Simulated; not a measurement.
**AcSi₃ in the AuCu3-type structure**

Level of theory: DFT, PBEsol, scalar-relativistic, no spin polarisation; plane waves to 600 eV with PAW datasets, 8×8×8 k-mesh, Gaussian smearing of 0.05 eV. The datasets are the program's generated set soft_2.

```
Ac Si
1.0
     4.38388    0.00000    0.00000
     0.00000    4.38388    0.00000
     0.00000    0.00000    4.38388
Ac Si
1 3
Direct
  0.00000 0.00000 0.00000
  0.00000 0.50000 0.50000
  0.50000 0.50000 0.00000
  0.50000 0.00000 0.50000
```

The cell came from substitution into a structure type; whether the compound takes it is for experiment to say.

The cell above was scaled in volume, its shape and atoms being fixed by the lattice's symmetry. Energies are counted from the cell above.

```tsv
V (Å³/atom)	ΔE (meV/atom)	P (GPa)
20.22	8.3	3.3
20.64	1.9	1.6
21.06	0.0	0.0
21.48	2.0	-1.5
21.91	7.5	-2.7
```

Question: What do the points give for the equilibrium volume, the bulk modulus and its pressure derivative (third-order Birch–Murnaghan)?

Answer: V0 = 21.05 Å³/atom, B0 = 75 GPa, B0′ isn't fixed: the energies give 5.0, and a fit of the pressures differs by over 0.35.

B0·V0 = 74.9 GPa × 21.05 Å³ = 9.84 eV/atom sets the scale: near the minimum ΔE ≈ ½ B0 V0 x², with x = V/V0 − 1, and a pressure of 0.7 GPa squeezes the volume by about 1 %. At the ends of the curve: x = −3.9 % predicts 7.6 meV/atom and the run gives 8.3; x = +4.1 % predicts 8.1 meV/atom and the run gives 7.5. The curve is steeper than the parabola on the compressed side and flatter on the expanded side: the bulk modulus rises with pressure.

Spin–orbit coupling, which matters for such heavy elements, is left out. The cell is a metal with an odd number of electrons, and spin polarisation wasn't tried. A displaced or strained copy of the relaxed cell lay 4.1 meV/atom lower, so the structure isn't a true minimum at this level, unless the mesh, which matters in a metal, makes it so.

Timing: 6 of the runs behind this (PBEsol single point; inputs of 4 atoms) took 2.5 to 11 s of wall time each (median 3.5 s), on 4 threads of AMD EPYC 7R43 (Zen 3). Launch command: `dft run input.yaml --threads 4 --pin off --max-ram 4096MiB --backend cpu --events-out ev --progress --plain --runs-dir out`. The hosts were shared, so the times are rough. The program was a development build.
